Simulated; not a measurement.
## Levels of theory for YAl3N4 (ordering on wurtzite)

All numbers come from a PAW code. No magnetic order and no zero-point or thermal motion; the cell was built from a prototype and may be hypothetical.

YAl3N4, ordered on the wurtzite lattice (Cm) with 8 atoms a cell, relaxed with r2SCAN. Space group Cm (No. 8), monoclinic; conventional cell a = 11.844 Å, b = 3.270 Å, c = 5.734 Å, β = 118.3°, 12.22 Å³ an atom. Al has 4 N at 1.91–2.06 Å; Al has 4 N at 1.85–2.03 Å; N has 3 Al at 1.91 Å and 1 Y at 2.20 Å; N has 4 Al at 2.00–2.06 Å; Al has 4 N at 1.86–2.00 Å; Y has 4 N at 2.12–2.21 Å; N has 2 Al at 1.85–1.86 Å and 2 Y at 2.12 Å; N has 3 Al at 1.93–1.95 Å and 1 Y at 2.21 Å.

```yaml
crystal:
  lattice:
    - [5.92164, -1.63513, -0.07215]
    - [5.92164, 1.63513, -0.07215]
    - [-2.65936, 0.00000, 5.07981]
  atoms:
    - { symbol: Al, position: [0.99190, 0.99190, 0.31562] }
    - { symbol: Al, position: [0.25396, 0.25396, 0.91605] }
    - { symbol: N, position: [0.80899, 0.80899, 0.11137] }
    - { symbol: N, position: [0.05962, 0.05962, 0.72018] }
    - { symbol: Al, position: [0.50675, 0.50675, 0.84447] }
    - { symbol: Y, position: [0.75591, 0.75591, 0.43050] }
    - { symbol: N, position: [0.32917, 0.32917, 0.69734] }
    - { symbol: N, position: [0.54370, 0.54370, 0.21448] }
```

Band edges at fixed r2SCAN geometry:
```tsv
level	k mesh	gap (eV)	kind	edges	least direct gap (eV)	rough cost
PBE	8×8×6	2.49	indirect	L₂ → Γ	3.05	18 core-seconds
PBE+SOC	8×8×6	2.49	indirect	(1/8, -3/8, -1/2) → Γ	3.05	110 core-seconds
r2SCAN	8×8×6	2.99	indirect	L₂ → Γ	3.59	30 core-seconds
HSE06	6×6×4	3.71	indirect	L₂ → Γ	4.28	7 core-minutes
PBE0	6×6×4	4.42	indirect	L₂ → Γ	4.98	6 core-minutes
```
PBE: smearing of 0.02 eV; the others have fixed occupations.
Wave cutoffs: 420 eV, 500 eV (r2SCAN).
Costs come from shared machines and give only the order; PBE's includes the band path. The runs had 4 threads of Intel(R) Xeon(R) 6975P-C (Granite Rapids), with other jobs on the host.

The HSE06 gap is indirect, 3.71 eV (L₂ to Γ), below the direct gap of 4.28 eV at Γ. Spin-orbit coupling changes the PBE gap by -0.003 eV, to 2.49 eV.

r2SCAN covers 41 % of the step from PBE to HSE06, while HSE06 needs about 13 times r2SCAN's rough cost (on a coarser mesh). Spin-orbit coupling moves the least or the direct gap by up to 0.01 eV, so it can be left out where a tenth of an eV counts. Among these functionals the gap stays indirect.

Only the levels marked +SOC include spin-orbit coupling.
